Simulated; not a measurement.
# LaSi: pressure and energy above given cell against volume ratio

Plane-wave density functional theory, PAW datasets, Gaussian smearing 0.05 eV: equation of state, the given zero-pressure cell scaled in volume with shape and atoms relaxed. The results are calculated, by an electronic-structure code.

The cell before it is scaled or strained (space group Pnma, No. 62):
```
LaSi
1.0
      8.3758     0.0000     0.0000
      0.0000     3.9645     0.0000
      0.0000     0.0000     6.0002
La Si
4 4
Direct
  0.82120 0.25000 0.11140
  0.32120 0.25000 0.38860
  0.17880 0.75000 0.88860
  0.67880 0.75000 0.61140
  0.96630 0.25000 0.61640
  0.46630 0.25000 0.88360
  0.03370 0.75000 0.38360
  0.53370 0.75000 0.11640
```

Settings of every row: functional RPBE; exact exchange fraction 0; fraction rule fixed; exchange screening 0 Å⁻¹; dispersion D4; spin treatment none; moment partition spheres; spin axis none; wave cutoff 420 eV; k mesh 4x6x4.

Atom hubbard u: 0 on all atoms.

Limits: no spin-orbit coupling, which matters for these elements.

```csv
row,volume ratio,V (Å³/atom),pressure (GPa),energy above given cell (meV per atom)
1,0.96,23.909,3.08,9.34
2,0.98,24.407,1.47,2.26
3,1,24.906,-0.01,0
4,1.02,25.404,?,?
5,1.04,25.902,-2.58,8.31
```

Question: what pressure and energy above given cell should row 4 give?

Worked fit of pressure. Take u = (V_r/V)^(2/3) − 1 with V_r = 24.657 Å³ an atom, which is twice the finite (Eulerian) strain; such expansions in the strain, on which the Birch-Murnaghan equation of state is built, carry the rest volume and the bulk modulus. The shown rows have u = 0.02075, 0.00682, -0.00668, -0.03231. Least squares give pressure = 0.712 + 109.37 × u + 231.6 × u² GPa; a straight line predicts inner rows, each left out in turn, worse (root mean square 0.1 against 0.0036 GPa). All shown rows lie on it to the printed digit. The pressure vanishes at u = -0.0066, or V = 24.9 Å³ an atom, and there the bulk modulus with shape and atoms relaxed is B = −V dP/dV = (2/3)(1 + u) dP/du = 70.4 GPa. The withheld row has u = -0.0197, so the fit gives 0.712 + 109.37 × (-0.0197) + 231.6 × (-0.0197)² = -1.35 GPa.

The calculation gave -1.36 GPa. The fit lies 0.01 GPa (0.18 % of the column's range) above it, one unit of the last digit.

Worked fit of energy above given cell. Take u = (V_r/V)^(2/3) − 1 with V_r = 24.657 Å³ an atom, which is twice the finite (Eulerian) strain; such expansions in the strain, on which the Birch-Murnaghan equation of state is built, carry the rest volume and the bulk modulus. The shown rows have u = 0.02075, 0.00682, -0.00668, -0.03231. Least squares give energy above given cell = 0.547 + 164.22 × u + 12517.5 × u² meV per atom; a straight line predicts inner rows, each left out in turn, worse (root mean square 5.5 against 0.022 meV per atom). The rows lie off it by 0.00, 0.01, -0.01, 0.00. Its lowest point lies at u = -0.0066, or V = 24.9 Å³ an atom, and the curvature there gives the bulk modulus with shape and atoms relaxed, B = (4/9)(1 + u)² E″(u)/V = 70.7 GPa. The withheld row has u = -0.0197, so the fit gives 0.547 + 164.22 × (-0.0197) + 12517.5 × (-0.0197)² = 2.17 meV per atom.

The calculation gave 2.15 meV per atom. The fit lies 0.02 meV per atom (0.21 % of the column's range) above it; its largest miss of a shown row is 0.01 meV per atom.

Cost: 5 of the runs behind this (inputs of 8 atoms) took 11 to 12 s of wall time each (median 12 s), on 8 threads of Arm Neoverse V2. Launch command: `dft run input.yaml --threads 8 --pin off --max-ram 12288MiB --backend cpu --events-out ev --progress --plain --runs-dir out`. The hosts were shared, and the program was a development build.
